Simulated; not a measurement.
**Which arrangement of a defect in cubic perovskite LaGaO3 is lowest?**

Calculated with an electronic-structure code (density functional theory, PAW, plane waves); no spin–orbit coupling unless a column names it. Supercell In2La6Ga8O24, charge 0, a = 7.729 Å, b = 7.729 Å, c = 7.729 Å, α = 90.00°, β = 90.00°, γ = 90.00°, the single k point (¼, ¼, ¼) without its symmetry partners. All starts hold the same atoms, so total energies compare directly. Each was relaxed with PBEsol in a fixed cell; other functionals are single points on PBEsol atoms.

Starts (places in fractions of the cell):
- start 1: In started on a La site and In started on a La site, 6.69 Å apart on the ideal sites at (0.500, 0.500, 0.500; 0.000, 0.000, 0.000)
- start 2: In started on a La site and In started on a La site, 3.86 Å apart on the ideal sites at (0.500, 0.500, 0.500; 0.000, 0.500, 0.500)
- start 3: In started on a La site and In started on a La site, 5.47 Å apart on the ideal sites at (0.500, 0.500, 0.500; 0.000, 0.000, 0.500)

Q: Which start is likely to end lowest, and by about how much?

A: PBEsol: start 3, by 0.07 eV over the next; HSE06: start 3, by 0.07 eV over the next.

| start | PBEsol energy above the lowest (eV) | HSE06 energy above the lowest (eV) | moment (μB; PBEsol, HSE06) | nearest atoms at the end (Å) |
| --- | --- | --- | --- | --- |
| start 1 | 0.07 | 0.07 | 0 (no spin) | O 2.14, O 2.14, O 2.15, O 2.15 |
| start 2 | 0.62 | 0.63 | 0 (no spin) | O 2.15, O 2.16, O 2.18, O 2.30 |
| start 3 | 0.00 | 0.00 | 0 (no spin) | O 2.19, O 2.19, O 2.20, O 2.20 |

The functionals agree on the lowest. By HSE06 the Boltzmann weight of the second against the lowest is about 0.4 at 1000 K, before site counts and vibrations. In start 2 the two lie half a cell apart, so each meets a partner on both sides. By HSE06, against the pair started farthest apart (start 1), the nearest (start 2) lies 0.55 eV higher, and the lowest (start 3) binds by 0.07 eV; the far pair isn't yet free of its partner and images.

Nearest atoms count from the first placed atom, else from the first vacant site. Each end is a point of small forces, not tested as a minimum, and a lower structure may exist that no start reached. The ideal cubic host may itself distort, and open points of one kind can be equal by symmetry.

Wall-clock times with 40 atoms in the input: PBEsol relaxation (3 runs), 27 s to 2 min each; HSE06 single point (3 runs), 44 s to 2.5 min each. They ran on 8 threads of various AMD EPYC, Arm Neoverse and Intel Xeon processors. Launch command: `dft run in.yaml --threads 8 --pin off --max-ram 13300MiB --runs-dir r --events-out ev --progress --plain`. This isn't a like-for-like benchmark. The machines were shared with other jobs. The program was a development build.
